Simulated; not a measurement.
# Zr3N4: the cost of one run

Program: an electronic-structure code. Level of theory: DFT PBE, scalar-relativistic, plane waves, PAW. These are calculated values, not measurements.

## 1. Starting point

The structure is cubic, space group I-43d (No. 220). Conventional cell: a = 6.740 Å, b = 6.740 Å, c = 6.740 Å, α = 90.00°, β = 90.00°, γ = 90.00°. Zr (site symmetry -4) is surrounded by 8 N at 2.19 to 2.49 Å. N (site symmetry 3) has 6 Zr at 2.19 to 2.49 Å as nearest neighbours.

Coordinates:

```xyz
14
Lattice="-3.3700 3.3700 3.3700 3.3700 -3.3700 3.3700 3.3700 3.3700 -3.3700" Properties=species:S:1:pos:R:3 pbc="T T T"
Zr    2.5275    0.0000    1.6850
Zr    1.6850    2.5275    0.0000
Zr    0.8425    0.0000    5.0550
Zr    5.0550    0.8425    0.0000
Zr    0.0000    1.6850    2.5275
Zr    0.0000    5.0550    0.8425
N     0.4246    0.4246    0.4246
N    -1.2604    1.2604    4.6304
N    -0.4246    2.9454    0.4246
N     4.6304   -1.2604    1.2604
N     0.4246   -0.4246    2.9454
N     2.1096    2.1096    2.1096
N     2.9454    0.4246   -0.4246
N     1.2604    4.6304   -1.2604
```

This is candidate A: structure reported for this formula (I-43d, No. 220).

(A quick probe on a coarse mesh, which set the mesh and smearing, is not shown.)

## 3. Coarse relaxation (candidate A)

File input.yaml:

```yaml
crystal:
  lattice:
    - [-3.37, 3.37, 3.37]
    - [3.37, -3.37, 3.37]
    - [3.37, 3.37, -3.37]
  atoms:
    - { symbol: Zr, position: [0.25, 0.625, 0.375] }
    - { symbol: Zr, position: [0.375, 0.25, 0.625] }
    - { symbol: Zr, position: [0.75, 0.875, 0.125] }
    - { symbol: Zr, position: [0.125, 0.75, 0.875] }
    - { symbol: Zr, position: [0.625, 0.375, 0.25] }
    - { symbol: Zr, position: [0.875, 0.125, 0.75] }
    - { symbol: "N", position: [0.126, 0.126, 0.126] }
    - { symbol: "N", position: [0.874, 0.5, 0.0] }
    - { symbol: "N", position: [0.5, 0.0, 0.374] }
    - { symbol: "N", position: [0.0, 0.874, 0.5] }
    - { symbol: "N", position: [0.374, 0.5, 0.0] }
    - { symbol: "N", position: [0.626, 0.626, 0.626] }
    - { symbol: "N", position: [0.0, 0.374, 0.5] }
    - { symbol: "N", position: [0.5, 0.0, 0.874] }
basis:
  ecutwfc: 420
kpoints:
  mp_grid: { grid: [4, 4, 4] }
hamiltonian:
  xc: pbe
scf:
  occupations: { method: gaussian, width: 0.1 }
  lower_state_search: "off"
output:
  forces: true
  stress: true
  eigenvalues: true
relax:
  adjacent_minimum: "off"
  f_tol: 0.04
  max_steps: 70
  cell: { stress_tol: 0.4 }
```

Command:

```
> dft run input.yaml --threads 1 --pin off --max-ram 2560MiB --backend cpu --events-out ev --progress --plain --runs-dir out
```

What time and memory should one allow on 1 thread of Arm Neoverse V2, shared host?

About 41 s, with a peak of 0.41 GiB.
